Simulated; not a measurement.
Level of theory: DFT PBE, scalar-relativistic, plane waves, PAW. All cells share a 420 eV cutoff and Γ-centred k meshes spaced about 0.3 Å⁻¹ or finer (0.25 for metals, 2π included). No spin polarisation.

Relaxed structures of MgBeS3, with energies over the first row. Coordination counts S atoms around Be and Mg (those within 1.25 times the shortest such distance or 1.15 times the sum of covalent radii, 1.27 where that leaves under three; a plus sign parts nearer from farther groups).

```tsv
#	form	sites	V (Å³/atom)	coordination	ΔE (meV/atom)
1	P3m1	Mg 1a; Be 1c; S 1c, 1b, 1b	18.1	Mg 6, Be 1+3	0
2	Cm	Mg 2a; Be 2a; S 2a, 2a, 2a	18.6	Mg 6, Be 4	15
```

A further structure, relaxed alike:

```cif
data_structure
_symmetry_space_group_name_H-M 'P 1'
_symmetry_Int_Tables_number 1
_cell_length_a 3.7608
_cell_length_b 3.7608
_cell_length_c 14.9252
_cell_angle_alpha 90.000
_cell_angle_beta 90.000
_cell_angle_gamma 120.000
_cell_volume 182.81
loop_
_atom_site_label
_atom_site_type_symbol
_atom_site_fract_x
_atom_site_fract_y
_atom_site_fract_z
_atom_site_occupancy
Mg1 Mg 0.33333 0.66667 0.84370 1
Mg2 Mg 0.66667 0.33333 0.15630 1
Be1 Be 0.33333 0.66667 0.37844 1
Be2 Be 0.66667 0.33333 0.62156 1
S1 S 0.00000 0.00000 0.06977 1
S2 S 0.00000 0.00000 0.93023 1
S3 S 0.33333 0.66667 0.24884 1
S4 S 0.66667 0.33333 0.75116 1
S5 S 0.00000 0.00000 0.42592 1
S6 S 0.00000 0.00000 0.57408 1
```

Q: Place it among the others.

A: It is the highest, 39 meV/atom above row 1, with space group P-3m1 (No. 164) and 18.3 Å³/atom. Counting S atoms around Be and Mg, this cell and row 1 both have Mg 6, Be 1+3. This cell and row 1 both hold S–S pairs. Around Mg lie 6 S at 2.53–2.57 Å; Be is surrounded by 1 S at 1.93 Å and 3 S at 2.28 Å; S on its first site has 1 S at 2.08 Å and 3 Mg at 2.53 Å; S on its second site has 1 Be at 1.93 Å and 3 Mg at 2.57 Å; 1 more site not described.

With atoms moved at random, row 1, row 2 and the further cell came back.

Wall times, where recorded: PBE cell relaxation (3 runs, 5 to 10 atoms), 38 s to 2.2 min each on one thread; PBE phonon run, 5.1 min on 3 threads. They ran on Intel Xeon Platinum 8488C (Sapphire Rapids). Launch command of the longest: `dft run input.yaml --threads 3 --pin off --max-ram 7680MiB --backend cpu --events-out ev --progress --plain --runs-dir out`. This isn't a like-for-like benchmark. The hosts were shared, and the program was a development build.
